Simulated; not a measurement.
## SiO2 with La replacing Si: Gradients around a point defect

Defect: La replacing Si, cell charge -1, 48 atoms; a supercell of SiO2 (space group P2_13) built from a structure deposited in the COD, with the ions relaxed around the defect (PBE).

```cif
data_LaSi15O32
_symmetry_space_group_name_H-M 'R3:H'
_symmetry_Int_Tables_number 146
_cell_length_a 10.1258
_cell_length_b 10.1258
_cell_length_c 24.8030
_cell_angle_alpha 90.000
_cell_angle_beta 90.000
_cell_angle_gamma 120.000
loop_
_atom_site_label
_atom_site_type_symbol
_atom_site_symmetry_multiplicity
_atom_site_Wyckoff_symbol
_atom_site_fract_x
_atom_site_fract_y
_atom_site_fract_z
Si1 Si 3 a 0.0000 0.0000 0.8665
Si2 Si 3 a 0.0000 0.0000 0.3551
Si3 Si 9 b 0.6544 0.8554 0.7134
Si4 Si 9 b 0.3360 0.2270 0.5450
La La 3 a 0.0000 0.0000 0.5053
Si10 Si 3 a 0.0000 0.0000 0.9961
Si11 Si 9 b 0.4652 0.0184 0.5048
Si12 Si 9 b 0.1548 0.3453 0.3333
O17 O 3 a 0.0000 0.0000 0.9315
O18 O 3 a 0.0000 0.0000 0.4184
O19 O 9 b 0.7366 0.7727 0.6836
O20 O 9 b 0.3571 0.0907 0.5168
O25 O 9 b 0.1984 0.8125 0.7755
O26 O 9 b 0.8358 0.1078 0.6065
O27 O 9 b 0.2766 0.2369 0.7096
O28 O 9 b 0.8927 0.5029 0.5458
O29 O 9 b 0.4939 0.8089 0.6834
O30 O 9 b 0.2063 0.2401 0.5140
O31 O 9 b 0.0407 0.1679 0.8457
O32 O 9 b 0.0324 0.1648 0.3316
```

One atom of each set is listed; the run and its k-mesh use a cell of 48 atoms with edges of 10.13, 10.13, 10.13 Å.

The numbers come from a DFT calculation (r2SCAN, plane waves and PAW, scalar-relativistic, 500 eV cutoff, Γ-centred 2×2×2 k-points, Fermi–Dirac smearing 0.01 eV, cell charge -1).

C_Q = eQV_zz/h, which is 24.18 MHz for Q = 1 b and V_zz = 10²¹ V/m²; η = (V_xx − V_yy)/V_zz.

Moments used: Q(139La) = 206.0 mb; Q(17O) = -25.58 mb. A dash for C_Q marks nuclei without such a moment.

The last gradient column comes from a run on the pure host: its own cell of 24 atoms at the same lattice, r2SCAN, 4×4×4 k-points, ions relaxed with PBE. Small differences can come from the two k-meshes. The host run has forces up to 0.3 eV/Å, so its positions are off equilibrium and its gradients hang on them. Its pressure is -4 GPa.

Task: List the sites by distance from the defect with their parameters.

Result: The run is not spin-polarised.

```tsv
site	atoms alike	distance (Å)	to the next image (Å)	V_zz (10²¹ V/m²)	η	C_Q (MHz)	V_zz (η) in the pure host
La	1	0.00	10.13	14.20	0.00	70.7	Si -0.14 (0.00)
O18	1	2.16	8.46	4.43	0.00	-2.74	10.48 (0.00)
O30	3	2.29	7.87	4.13	0.21	-2.55	9.56 (0.18)
Si4	3	3.16	7.40	-3.20	0.65	–	0.38 (0.00)
O20	3	3.27	7.02	9.65	0.19	-5.97	10.48 (0.00)
O26	3	3.47	6.72	9.05	0.26	-5.60	9.56 (0.18)
Si2	1	3.73	7.40	-2.75	0.00	–	0.38 (0.00)
O32	3	4.57	5.94	9.24	0.30	-5.72	9.56 (0.18)
Si11	3	4.62	5.51	-1.07	0.90	–	-0.14 (0.00)
O17	1	6.28	6.28	10.26	0.00	-6.35	10.48 (0.00)
Si10	1	7.03	7.03	-0.19	0.00	–	-0.14 (0.00)
```

The nearest sites are listed, then the nearest (where missing) and the farthest of each element: 11 of 20 sites, with |V_zz| up to 10.65 on the others.

Against the pure host, among the host's own atoms, the gradient tensor moves most on O30 at 2.29 Å, by 8.04 along its most changed direction (V_zz from 9.56 to 4.13); on Si10, the farthest listed (7.03 Å), it moves by 0.04. On Si4 the largest value lies along another axis than in the host, so the two V_zz can't be compared directly. On Si2 the defect's part outweighs the host's, and V_zz turns sign along the same axis.

The impurity has 4 O at 2.16–2.29 Å; also 3 O at 3.27 Å.

The defect repeats with the cell of 48 atoms, so it feels its images. O17 and Si10 lie about as near to a second image as to the first, so V_zz and η there (zeros too) aren't those beside a lone defect. The relaxation keeps the site symmetry 3 of the start, so the impurity can move only along its axis; a start off the site could end lower. A uniform background compensates the cell's charge. Without spin–orbit coupling (the program notes it for La) the gradients can shift by some per cent, and by up to a factor of two, as the program warns. Where η is near 1 the sign of V_zz means little. At these positions the forces reach 0.6 eV/Å with r2SCAN.

Of two timed runs behind this (inputs of 24 to 48 atoms), the shorter took 24 s of wall time and the longer 2.7 min, on 1 to 4 threads of Arm Neoverse V2. Launch command of the longer: `dft run input.yaml --threads 1 --pin off --max-ram 3072MiB --backend cpu --events-out ev --progress --plain --runs-dir out`. The machines were shared with other jobs. The program was a development build.
